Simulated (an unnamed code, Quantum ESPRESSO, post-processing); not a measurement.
# Charging 1T-SrCl2, 1 layer, part 3 of 4

Wanted: the capacitance of 1T-SrCl2, 1 layer by the effective screening medium.

Quantum ESPRESSO 7.5; plane-wave DFT, PBE, GBRV ultrasoft pseudopotentials; geometry by the unnamed code with PAW datasets.

So far: The starting structure; Geometry from the unnamed code; Self-consistent run: charge -0.0417 e a cell; Self-consistent run: charge -0.0209 e.

**5. SCF with pw.x**

q2.in reads:

```
&control
  prefix = 'q2'
  outdir = './out'
  pseudo_dir = './pseudo'
  calculation = 'scf'
  tprnfor = .true.
/
&system
  ibrav = 0
  nat = 3
  ntyp = 2
  ecutwfc = 40
  ecutrho = 200
  occupations = 'smearing'
  smearing = 'fd'
  degauss = 0.004
  assume_isolated = 'esm'
  esm_bc = 'bc3'
  tot_charge = 0.0
/
&electrons
  conv_thr = 1e-08
  mixing_beta = 0.4
  electron_maxstep = 120
  mixing_mode = 'local-TF'
  startingpot = 'file'
/
ATOMIC_SPECIES
  Cl  35.4500  cl_pbe_v1.4.uspp.F.UPF
  Sr  87.6200  sr_pbe_v1.uspp.F.UPF
CELL_PARAMETERS angstrom
  4.45147965331947 0.00000000000000 0.00000000000000
  -2.22573982665974 3.85509446420421 0.00000000000000
  0.00000000000000 0.00000000000000 19.47084691020000
ATOMIC_POSITIONS crystal
  Cl  0.666666666667 0.333333333333 0.082193450540
  Sr  0.000000000000 0.000000000000 0.154083645072
  Cl  0.333333333333 0.666666666667 0.225959555217
K_POINTS automatic
  24 24 1 0 0 0
```

Started as:

```
$ cp -r out/q1.save out/q2.save
$ OMP_NUM_THREADS=1 mpirun -n 4 pw.x -nk 4 -in q2.in > q2.out
```

Output:

```text
[banner, memory and clock lines left out]
Program PWSCF v.7.5 starts
[...]
Message from routine setup:
[...]
number of electrons       =        24.00
     number of Kohn-Sham states=           16
     kinetic-energy cutoff     =      40.0000  Ry
     charge density cutoff     =     200.0000  Ry
[...]
number of k points=    61  Fermi-Dirac smearing, width (Ry)=  0.0040
[...]
Dense  grid:   107427 G-vectors     FFT dimensions: (  40,  40, 180)
[...]
The initial density is read from file :
[...]
negative rho (up, down):  9.665E-02 0.000E+00
     Starting wfcs are   21 randomized atomic wfcs
[...]
negative rho (up, down):  9.686E-02 0.000E+00
[...]
estimated scf accuracy    <       0.00100944 Ry
[...]
negative rho (up, down):  9.700E-02 0.000E+00
[...]
estimated scf accuracy    <       0.00079147 Ry
[...]
negative rho (up, down):  9.717E-02 0.000E+00
[...]
estimated scf accuracy    <       0.00052347 Ry
[...]
negative rho (up, down):  9.693E-02 0.000E+00
[...]
estimated scf accuracy    <       0.00022787 Ry
[...]
negative rho (up, down):  9.638E-02 0.000E+00
[...]
estimated scf accuracy    <       0.00009772 Ry
[...]
negative rho (up, down):  9.646E-02 0.000E+00
[...]
estimated scf accuracy    <       0.00026160 Ry
[...]
negative rho (up, down):  9.668E-02 0.000E+00
[...]
estimated scf accuracy    <       0.00017702 Ry
[...]
negative rho (up, down):  9.674E-02 0.000E+00
[...]
estimated scf accuracy    <       0.00000576 Ry
[...]
negative rho (up, down):  9.676E-02 0.000E+00
[...]
estimated scf accuracy    <       0.00001155 Ry
[...]
negative rho (up, down):  9.675E-02 0.000E+00
[...]
estimated scf accuracy    <       0.00000457 Ry
[...]
negative rho (up, down):  9.669E-02 0.000E+00
[...]
estimated scf accuracy    <       0.00000226 Ry
[...]
negative rho (up, down):  9.668E-02 0.000E+00
[...]
estimated scf accuracy    <       0.00000570 Ry
[...]
negative rho (up, down):  9.672E-02 0.000E+00
[...]
estimated scf accuracy    <       0.00000165 Ry
[...]
negative rho (up, down):  9.671E-02 0.000E+00
[...]
estimated scf accuracy    <       0.00000050 Ry
[...]
negative rho (up, down):  9.671E-02 0.000E+00
[...]
estimated scf accuracy    <       0.00000032 Ry
[...]
negative rho (up, down):  9.672E-02 0.000E+00
[...]
estimated scf accuracy    <       0.00000022 Ry
[...]
negative rho (up, down):  9.673E-02 0.000E+00
[...]
estimated scf accuracy    <       0.00000045 Ry
[...]
negative rho (up, down):  9.672E-02 0.000E+00
[...]
estimated scf accuracy    <       0.00000160 Ry
[...]
negative rho (up, down):  9.672E-02 0.000E+00
[...]
estimated scf accuracy    <       0.00000166 Ry
[...]
negative rho (up, down):  9.672E-02 0.000E+00
[...]
estimated scf accuracy    <       0.00000165 Ry
[...]
negative rho (up, down):  9.672E-02 0.000E+00
[...]
estimated scf accuracy    <       0.00000124 Ry
[...]
negative rho (up, down):  9.673E-02 0.000E+00
[...]
estimated scf accuracy    <       0.00000162 Ry
[...]
negative rho (up, down):  9.672E-02 0.000E+00
[...]
estimated scf accuracy    <       0.00000300 Ry
[...]
negative rho (up, down):  9.671E-02 0.000E+00
[...]
estimated scf accuracy    <       0.00000213 Ry
[...]
negative rho (up, down):  9.671E-02 0.000E+00
[...]
estimated scf accuracy    <       0.00000005 Ry
[...]
negative rho (up, down):  9.672E-02 0.000E+00
[...]
the Fermi energy is    -3.8520 ev
!    total energy              =    -137.26900365 Ry
     estimated scf accuracy    <          5.9E-09 Ry
     smearing contrib. (-TS)   =      -0.00000000 Ry
     internal energy E=F+TS    =    -137.26900365 Ry
[...]
one-electron contribution =   -2730.89698997 Ry
     hartree contribution      =    1364.76101413 Ry
     xc contribution           =     -37.24915300 Ry
     ewald contribution        =    1266.11612519 Ry
     convergence has been achieved in  26 iterations
     negative rho (up, down):  9.672E-02 0.000E+00
[...]
Total force =     0.000619     Total SCF correction =     0.000195
[...]
```

This step gave:

| Quantity | Value |
| --- | --- |
| Fermi energy | -3.852 eV |
| vacuum line at the lower end of the cell, over the Fermi level | 3.853 eV |
| slope of the potential above | 2.64e-5 eV/Å |
| vacuum line at the upper end of the cell, over the Fermi level | 3.852 eV |

The run needed 26 iterations to bring the estimated error under 1e-08 Ry.

The electrode's potential over the Fermi level goes from 1.232 to 3.852 eV, the far face's from 2.294 to 3.853 eV. The neutral sheet has a gap, in which the smearing places the Fermi level.

**6. Ground state: charge 0.0209 e**

q3.in is the input of step 5 with these lines changed:

```diff
@@ -1,3 +1,3 @@
 &control
-  prefix = 'q2'
+  prefix = 'q3'
   outdir = './out'
@@ -18,3 +18,3 @@
   esm_bc = 'bc3'
-  tot_charge = 0.0
+  tot_charge = 0.0209
 /
```

Started as:

```
$ cp -r out/q2.save out/q3.save
$ OMP_NUM_THREADS=1 mpirun -n 4 pw.x -nk 4 -in q3.in > q3.out
```

Output:

```text
[banner, memory and clock lines left out]
Program PWSCF v.7.5 starts
[...]
Message from routine setup:
[...]
number of electrons       =        23.98
     number of Kohn-Sham states=           16
     kinetic-energy cutoff     =      40.0000  Ry
     charge density cutoff     =     200.0000  Ry
[...]
number of k points=    61  Fermi-Dirac smearing, width (Ry)=  0.0040
[...]
Dense  grid:   107427 G-vectors     FFT dimensions: (  40,  40, 180)
[...]
The initial density is read from file :
[...]
negative rho (up, down):  9.663E-02 0.000E+00
     Starting wfcs are   21 randomized atomic wfcs
[...]
negative rho (up, down):  9.682E-02 0.000E+00
[...]
estimated scf accuracy    <       0.00090037 Ry
[...]
negative rho (up, down):  9.693E-02 0.000E+00
[...]
estimated scf accuracy    <       0.00074940 Ry
[...]
negative rho (up, down):  9.718E-02 0.000E+00
[...]
estimated scf accuracy    <       0.00051613 Ry
[...]
negative rho (up, down):  9.699E-02 0.000E+00
[...]
estimated scf accuracy    <       0.00021762 Ry
[...]
negative rho (up, down):  9.650E-02 0.000E+00
[...]
estimated scf accuracy    <       0.00008755 Ry
[...]
negative rho (up, down):  9.659E-02 0.000E+00
[...]
estimated scf accuracy    <       0.00027612 Ry
[...]
negative rho (up, down):  9.672E-02 0.000E+00
[...]
estimated scf accuracy    <       0.00015998 Ry
[...]
negative rho (up, down):  9.672E-02 0.000E+00
[...]
estimated scf accuracy    <       0.00000456 Ry
[...]
negative rho (up, down):  9.675E-02 0.000E+00
[...]
estimated scf accuracy    <       0.00000190 Ry
[...]
negative rho (up, down):  9.670E-02 0.000E+00
[...]
estimated scf accuracy    <       0.00000106 Ry
[...]
negative rho (up, down):  9.670E-02 0.000E+00
[...]
estimated scf accuracy    <       0.00000864 Ry
[...]
negative rho (up, down):  9.675E-02 0.000E+00
[...]
estimated scf accuracy    <       0.00000821 Ry
[...]
negative rho (up, down):  9.675E-02 0.000E+00
[...]
estimated scf accuracy    <       0.00000060 Ry
[...]
negative rho (up, down):  9.673E-02 0.000E+00
[...]
estimated scf accuracy    <       0.00000060 Ry
[...]
negative rho (up, down):  9.673E-02 0.000E+00
[...]
estimated scf accuracy    <       0.00000004 Ry
[...]
negative rho (up, down):  9.674E-02 0.000E+00
[...]
the Fermi energy is    -8.8140 ev
!    total energy              =    -137.25635013 Ry
     estimated scf accuracy    <          4.4E-09 Ry
     smearing contrib. (-TS)   =      -0.00042585 Ry
     internal energy E=F+TS    =    -137.25592428 Ry
[...]
one-electron contribution =   -2729.04080604 Ry
     hartree contribution      =    1362.90466838 Ry
     xc contribution           =     -37.23591181 Ry
     ewald contribution        =    1266.11612519 Ry
     convergence has been achieved in  16 iterations
     negative rho (up, down):  9.674E-02 0.000E+00
[...]
Total force =     0.003723     Total SCF correction =     0.000141
[...]
```

Read from the output:

- Fermi energy: -8.814 eV
- vacuum line at the lower end of the cell, over the Fermi level: 7.715 eV
- slope of the potential above: 0.2204 eV/Å
- vacuum line at the upper end of the cell, over the Fermi level: 8.814 eV

The electrode's potential over the Fermi level goes from 3.852 to 8.814 eV, the far face's from 3.853 to 7.715 eV. The neutral sheet has a gap, in which the smearing places the Fermi level.

**7. Self-consistent run: charge 0.0417 e**

q4.in is the input of step 6 with these lines changed:

```diff
@@ -1,3 +1,3 @@
 &control
-  prefix = 'q3'
+  prefix = 'q4'
   outdir = './out'
@@ -18,3 +18,3 @@
   esm_bc = 'bc3'
-  tot_charge = 0.0209
+  tot_charge = 0.0417
 /
```

Started as:

```
$ cp -r out/q3.save out/q4.save
$ OMP_NUM_THREADS=1 mpirun -n 4 pw.x -nk 4 -in q4.in > q4.out
```

Output:

```text
[banner, memory and clock lines left out]
Program PWSCF v.7.5 starts
[...]
Message from routine setup:
[...]
number of electrons       =        23.96
     number of Kohn-Sham states=           16
     kinetic-energy cutoff     =      40.0000  Ry
     charge density cutoff     =     200.0000  Ry
[...]
number of k points=    61  Fermi-Dirac smearing, width (Ry)=  0.0040
[...]
Dense  grid:   107427 G-vectors     FFT dimensions: (  40,  40, 180)
[...]
The initial density is read from file :
[...]
negative rho (up, down):  9.665E-02 0.000E+00
     Starting wfcs are   21 randomized atomic wfcs
[...]
negative rho (up, down):  9.685E-02 0.000E+00
[...]
estimated scf accuracy    <       0.00103641 Ry
[...]
negative rho (up, down):  9.709E-02 0.000E+00
[...]
estimated scf accuracy    <       0.00082466 Ry
[...]
negative rho (up, down):  9.729E-02 0.000E+00
[...]
estimated scf accuracy    <       0.00042549 Ry
[...]
negative rho (up, down):  9.701E-02 0.000E+00
[...]
estimated scf accuracy    <       0.00018629 Ry
[...]
negative rho (up, down):  9.653E-02 0.000E+00
[...]
estimated scf accuracy    <       0.00007853 Ry
[...]
negative rho (up, down):  9.662E-02 0.000E+00
[...]
estimated scf accuracy    <       0.00007628 Ry
[...]
negative rho (up, down):  9.680E-02 0.000E+00
[...]
estimated scf accuracy    <       0.00003572 Ry
[...]
negative rho (up, down):  9.681E-02 0.000E+00
[...]
estimated scf accuracy    <       0.00000370 Ry
[...]
negative rho (up, down):  9.680E-02 0.000E+00
[...]
estimated scf accuracy    <       0.00000625 Ry
[...]
negative rho (up, down):  9.673E-02 0.000E+00
[...]
estimated scf accuracy    <       0.00000140 Ry
[...]
negative rho (up, down):  9.673E-02 0.000E+00
[...]
estimated scf accuracy    <       0.00000558 Ry
[...]
negative rho (up, down):  9.678E-02 0.000E+00
[...]
estimated scf accuracy    <       0.00000466 Ry
[...]
negative rho (up, down):  9.677E-02 0.000E+00
[...]
estimated scf accuracy    <       0.00000450 Ry
[...]
negative rho (up, down):  9.677E-02 0.000E+00
[...]
estimated scf accuracy    <       0.00000248 Ry
[...]
negative rho (up, down):  9.676E-02 0.000E+00
[...]
estimated scf accuracy    <       0.00000001 Ry
[...]
negative rho (up, down):  9.676E-02 0.000E+00
[...]
estimated scf accuracy    <       0.00000019 Ry
[...]
negative rho (up, down):  9.676E-02 0.000E+00
[...]
estimated scf accuracy    <       0.00000005 Ry
[...]
negative rho (up, down):  9.676E-02 0.000E+00
[...]
estimated scf accuracy    <       0.00000002 Ry
[...]
negative rho (up, down):  9.676E-02 0.000E+00
[...]
estimated scf accuracy    <       0.00000001 Ry
[...]
negative rho (up, down):  9.676E-02 0.000E+00
[...]
the Fermi energy is    -9.8888 ev
!    total energy              =    -137.24204905 Ry
     estimated scf accuracy    <          3.5E-10 Ry
     smearing contrib. (-TS)   =      -0.00073664 Ry
     internal energy E=F+TS    =    -137.24131241 Ry
[...]
one-electron contribution =   -2727.20000991 Ry
     hartree contribution      =    1361.06514894 Ry
     xc contribution           =     -37.22257663 Ry
     ewald contribution        =    1266.11612519 Ry
     convergence has been achieved in  20 iterations
     negative rho (up, down):  9.676E-02 0.000E+00
[...]
Total force =     0.006785     Total SCF correction =     0.000052
[...]
```

Read from the output:

| Property | Result |
| --- | --- |
| Fermi energy | -9.889 eV |
| vacuum line at the lower end of the cell, over the Fermi level | 7.706 eV |
| slope of the potential above | 0.4396 eV/Å |
| vacuum line at the upper end of the cell, over the Fermi level | 9.889 eV |

The electrode's potential over the Fermi level goes from 8.814 to 9.889 eV, the far face's from 7.715 to 7.706 eV.

**8. SCF with pw.x: charge 0.0835 e**

q5.in is the input of step 7 with these lines changed:

```diff
@@ -1,3 +1,3 @@
 &control
-  prefix = 'q4'
+  prefix = 'q5'
   outdir = './out'
@@ -18,3 +18,3 @@
   esm_bc = 'bc3'
-  tot_charge = 0.0417
+  tot_charge = 0.0835
 /
```

Started as:

```
$ cp -r out/q4.save out/q5.save
$ OMP_NUM_THREADS=1 mpirun -n 4 pw.x -nk 4 -in q5.in > q5.out
```

Output:

```text
[banner, memory and clock lines left out]
Program PWSCF v.7.5 starts
[...]
Message from routine setup:
[...]
number of electrons       =        23.92
     number of Kohn-Sham states=           16
     kinetic-energy cutoff     =      40.0000  Ry
     charge density cutoff     =     200.0000  Ry
[...]
number of k points=    61  Fermi-Dirac smearing, width (Ry)=  0.0040
[...]
Dense  grid:   107427 G-vectors     FFT dimensions: (  40,  40, 180)
[...]
The initial density is read from file :
[...]
negative rho (up, down):  9.659E-02 0.000E+00
     Starting wfcs are   21 randomized atomic wfcs
[...]
negative rho (up, down):  9.688E-02 0.000E+00
[...]
estimated scf accuracy    <       0.00555725 Ry
[...]
negative rho (up, down):  9.819E-02 0.000E+00
[...]
estimated scf accuracy    <       0.00419746 Ry
[...]
negative rho (up, down):  9.710E-02 0.000E+00
[...]
estimated scf accuracy    <       0.00073232 Ry
[...]
negative rho (up, down):  9.682E-02 0.000E+00
[...]
estimated scf accuracy    <       0.00042107 Ry
[...]
negative rho (up, down):  9.700E-02 0.000E+00
[...]
estimated scf accuracy    <       0.00016983 Ry
[...]
negative rho (up, down):  9.685E-02 0.000E+00
[...]
estimated scf accuracy    <       0.00009059 Ry
[...]
negative rho (up, down):  9.686E-02 0.000E+00
[...]
estimated scf accuracy    <       0.00001629 Ry
[...]
negative rho (up, down):  9.685E-02 0.000E+00
[...]
estimated scf accuracy    <       0.00000925 Ry
[...]
negative rho (up, down):  9.691E-02 0.000E+00
[...]
estimated scf accuracy    <       0.00000850 Ry
[...]
negative rho (up, down):  9.688E-02 0.000E+00
[...]
estimated scf accuracy    <       0.00000401 Ry
[...]
negative rho (up, down):  9.678E-02 0.000E+00
[...]
estimated scf accuracy    <       0.00000232 Ry
[...]
negative rho (up, down):  9.681E-02 0.000E+00
[...]
estimated scf accuracy    <       0.00000188 Ry
[...]
negative rho (up, down):  9.679E-02 0.000E+00
[...]
estimated scf accuracy    <       0.00000024 Ry
[...]
negative rho (up, down):  9.679E-02 0.000E+00
[...]
estimated scf accuracy    <       0.00000010 Ry
[...]
negative rho (up, down):  9.679E-02 0.000E+00
[...]
estimated scf accuracy    <       0.00000011 Ry
[...]
negative rho (up, down):  9.679E-02 0.000E+00
[...]
estimated scf accuracy    <       0.00000004 Ry
[...]
negative rho (up, down):  9.679E-02 0.000E+00
[...]
estimated scf accuracy    <       0.00000005 Ry
[...]
negative rho (up, down):  9.680E-02 0.000E+00
[...]
the Fermi energy is   -12.0035 ev
!    total energy              =    -137.20841209 Ry
     estimated scf accuracy    <          9.2E-09 Ry
     smearing contrib. (-TS)   =      -0.00125620 Ry
     internal energy E=F+TS    =    -137.20715588 Ry
[...]
one-electron contribution =   -2723.50843084 Ry
     hartree contribution      =    1357.38056893 Ry
     xc contribution           =     -37.19541916 Ry
     ewald contribution        =    1266.11612519 Ry
     convergence has been achieved in  18 iterations
     negative rho (up, down):  9.680E-02 0.000E+00
[...]
Total force =     0.011894     Total SCF correction =     0.000273
[...]
```

Numbers from this step:

| Quantity | Value |
| --- | --- |
| Fermi energy | -12.00 eV |
| vacuum line at the lower end of the cell, over the Fermi level | 7.665 eV |
| slope of the potential above | 0.8803 eV/Å |
| vacuum line at the upper end of the cell, over the Fermi level | 12.00 eV |

The electrode's potential over the Fermi level goes from 9.889 to 12.003 eV, the far face's from 7.706 to 7.665 eV.

Gauss's law asks for a slope of 180.95 q/A = 0.880 eV/Å in the gap; the run gives 0.880.

Each curve counts from the Fermi level of its own run.

The potential energy (potential at -0.0209 e) oscillates, so the rows of the table below give means over windows of 1 Å about each position, cut where the curve ends. Its maxima inside the range that stand out by 2 % of the span (Å: eV): 2.2: -6.40, 3.8: -6.39, 6.3: 1.91. Its minima: 1.6: -10.0, 3.0: -15.2, 4.3: -10.1.

The runs together. Table of potential energy by z; means over each step:

```csv
z (Å),potential at -0.0209 e (eV),potential at 0 e (eV),potential at 0.0209 e (eV),potential at 0.0417 e (eV),potential at 0.0835 e (eV)
-9,2.29,3.85,7.71,7.71,7.66
-8,2.29,3.85,7.71,7.71,7.66
-7,2.29,3.85,7.71,7.71,7.66
-6,2.29,3.85,7.71,7.71,7.66
-5,2.29,3.85,7.71,7.71,7.66
-4,2.29,3.85,7.71,7.71,7.66
-3,2.29,3.85,7.71,7.71,7.66
-2,2.29,3.85,7.71,7.71,7.66
-1,2.28,3.84,7.71,7.70,7.66
0,2.05,3.63,7.49,7.48,7.44
1,-2.59,-1.01,2.86,2.85,2.82
2,-8.21,-6.61,-2.73,-2.72,-2.74
3,-12.8,-11.1,-7.24,-7.21,-7.19
4,-8.28,-6.62,-2.68,-2.61,-2.54
5,-2.73,-1.02,2.98,3.10,3.29
6,1.79,3.63,7.78,8.05,8.54
7,1.82,3.84,8.20,8.68,9.59
8,1.61,3.85,8.43,9.13,10.5
9,1.39,3.85,8.65,9.57,11.4
```

**9. Potential against charge, and the capacitance**

The electrode's potential less the Fermi level by charge of the slab:

```csv
charge of the slab (1e13 e/cm²),electrode's potential less the Fermi level (eV)
-1.22,1.23
0.00,3.85
1.22,8.81
2.43,9.89
4.87,12.0
```

Slopes between neighbouring charges; a slope that includes zero charge spans the gap. Differential capacitance against charge of the slab:

```csv
charge of the slab (1e13 e/cm²),differential capacitance (μF/cm²)
-0.61,0.745
0.61,0.393
1.82,1.81
3.65,1.85
```

[end of part 3 of 4]

[Logs are printed without paths, hosts, clocks, repeated set-up lines and the standing remarks that a program may print on its own settings, such as how far it seeks lower states.]

[Hosts, paths, dates, database ids (printed as entryN), source tags and the programs' standing remarks are cut or masked in the printed files.]

[Maps of the electrostatic potential energy from the unnamed code leave out the sawtooth potential of an applied field or a dipole correction, so their vacuum need not be flat; planar profiles and work functions include it.]
